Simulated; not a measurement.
Input and output of a single-point calculation on WS₂ built on the CdCl2 prototype (a PAW code, HSE06). The geometry is the r2SCAN+rVV10 minimum.

Input file:
```yaml
crystal:
  lattice:
    - [1.5985959961, 0.9229498287, 6.0871024718]
    - [-1.5985959961, 0.9229498287, 6.0871024718]
    - [0.0, -1.8458996574, 6.0871024718]
  atoms:
    - { symbol: W, position: [0.0, 0.0, 0.0] }
    - { symbol: S, position: [0.2477300226, 0.2477300226, 0.2477300226] }
    - { symbol: S, position: [0.7522699774, 0.7522699774, 0.7522699774] }
kpoints:
  mp_grid: { grid: [6, 6, 6] }
hamiltonian:
  xc: hse06
scf:
  occupations: { method: fermi_dirac, width: 0.02 }
  n_extra_bands: 4
output:
  forces: true
  stress: true
  eigenvalues: true
```

Command: `dft run input.yaml --threads 2 --pin off --max-ram 2211MiB --backend cpu --events-out ev --progress --plain --runs-dir out`. It took 47 s on 2 threads of Arm Neoverse V1, on a shared host, load about 0.7 per core; peak host memory 1.7 GiB.

**Question.** What does the program print?

**Answer.** Main lines of the log:
```
Pseudopotential: W, paw, valence charge 14, recommended cutoff 420 eV (normal)
Pseudopotential: S, paw, valence charge 6, recommended cutoff 420 eV (normal)
Functional definition: HSE06
Crystal: 3 atoms, lattice volume = 53.886 Å³
Basis set: ecut = 420 eV, 1071 PW (Γ), FFT grids on a1−a3, a2−a3, a3
Bands: 17, of which v1, the nominal top of the filled ones, is band 13 counted from 1 (12 counted from 0)
Symmetry: 12 space group operations
Space group: R-3m (ITA 166)
k-points: 32 of 216
Exchange kernel: α = 0.2500, screened, ω = 0.2079 Å⁻¹, Wigner–Seitz truncation, v(0) = 1044.5966 eV·Å³, q-mesh 6×6×6
preconditioner: auto → none  [σ=0.020 eV  ℏωp=21.5 eV]
hybrid outer 1: dexx = +7.815e-3 eV, tail = 1.26e-5 eV
hybrid outer 2: dexx = +3.429e-7 eV, tail = 4.68e-9 eV, Δε = 2.27e-3 eV, ΔF = 3.17e-4 eV/Å
Free energy (F): -12192.386554 eV
Internal energy: -12192.386277 eV  (E = F + TS)
E sigma→0 (E₀):  -12192.386416 eV
Entropy (-TS):   -0.000277 eV (-0.092 meV/atom)
Fermi energy:    11.476596 eV
--- Forces (eV/Å), atoms counted from 1 ---
  atom   1  W       0.00000      0.00000      0.00000
  atom   2  S       0.00000      0.00000      0.31254
  atom   3  S       0.00000      0.00000    -0.31254
--- Stress (GPa, compression-positive) ---
       -1.671181       0.000000       0.000000
        0.000000      -1.671181       0.000000
        0.000000       0.000000      -0.204083
  P = ⅓ Tr σ = -1.1821 GPa (-11.821 kbar)
--- Band table (eV; the first three rows and the last of 32) ---
  k-point 0: bands = […, 6.6956, 6.6956, 9.2102, 10.1455, 10.6988, 10.6988, 10.9500, 10.9500, 15.6654, 15.6654]
  k-point 1: bands = […, 5.8047, 6.9169, 7.8917, 9.2674, 9.2821, 10.1335, 11.9694, 12.4702, 15.0966, 15.5106]
  k-point 2: bands = […, 4.8958, 5.6950, 6.7496, 7.9405, 9.0911, 9.4207, 13.2902, 13.4371, 15.7107, 16.0588]
  k-point 31: bands = […, 6.6869, 6.7241, 6.7241, 10.7173, 10.7173, 10.8034, 10.8034, 11.4518, 15.8224, 15.8224]
```
The trailing digits, and the zero of the energies, depend on the potentials and thresholds.

The rows of the band table are 0: (0, 0, 0) = Γ, 1: (0, 0, 1/6), 2: (0, 0, 1/3), 31: (-1/2, -1/2, -1/2) = T.

With HSE06 the bands overlap by 1.54 eV (counted from 1, band 13 peaks at H₀–L (0.08 of the way from H₀) and band 14 bottoms out at T): no gap. (A hybrid can keep a metallic filling that it started from; no other start was tried.) The gap is the least over the mesh and the extra points. With the atoms held, the mean pressure is -1.2 GPa (compression positive). The stress of a hybrid is loosely converged here. The largest force is 0.31 eV/Å.

No spin polarisation and no zero-point or thermal motion; the cell was built from a prototype and may be hypothetical.

Spin-orbit coupling is left out.

Where bands overlap, v1 and c1 are numbered by the electron count and aren't everywhere filled or empty.
